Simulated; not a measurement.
The calculation used an electronic-structure code, DFT PBE, scalar-relativistic, plane waves, PAW. Settings: cutoff 420 eV, Γ-centred meshes spaced at most about 0.3 Å⁻¹, and about 0.25 Å⁻¹ or finer for metals (2π included), Gaussian smearing. No spin polarisation.

All energies are static (0 K, no zero-point motion).

Two forms of ScGa2AsP2 were relaxed alike.

A.

```xyz
6
Lattice="4.9451 0.0000 0.0000 0.0000 4.9451 0.0000 0.0000 0.0000 5.1686" Properties=species:S:1:pos:R:3 pbc="T T T"
Sc    0.0000    0.0000    2.5843
Ga    2.4726    2.4726    3.8614
Ga    2.4726    2.4726    1.3072
P     2.4726    0.0000    0.0000
P     0.0000    2.4726    0.0000
As    0.0000    0.0000    0.0000
```

B.

```xyz
6
Lattice="5.0600 0.0000 0.0000 0.0000 5.0600 0.0000 0.0000 0.0000 5.2660" Properties=species:S:1:pos:R:3 pbc="T T T"
Sc    2.5300    2.5300    0.0000
Ga    0.0000    0.0000    3.9304
Ga    0.0000    0.0000    1.3356
P     0.0000    2.5300    0.0000
P     2.5300    0.0000    0.0000
As    2.5300    2.5300    2.6330
```

**Question.** Which placement of the atoms is lower in energy, and by how much?

**Answer.** B is lower, by 108 meV/atom. The two share one framework of sites and differ in which element sits where. A has space group P4/mmm (No. 123), 21.1 Å³/atom and no gap on its mesh; B has space group P4/mmm (No. 123), 22.5 Å³/atom and no gap. Counting As or P atoms around Ga and Sc (for each partner element, those within 1.25 times its shortest distance or 1.15 times the sum of covalent radii, where it is the nearest in units of that sum or under 1.3; a plus sign parts groups by distance over the sum of covalent radii; the shortest distance is added where it exceeds 1.18 times the sum of covalent radii), A has Sc 2+8, Ga 4 from 2.8 Å and B has Sc 6, Ga 4 from 2.9 Å. The lower one is the more open, so pressure narrows the difference. Even the lower one lies +0.04 eV/atom against the reference forms of the elements (uncorrected), so neither is stable at this level. Both come from invented guesses. The lowest form computed isn't among them: it has space group P-4m2 (No. 115), 18.0 Å³/atom and lies 0.35 eV/atom below the best shown.
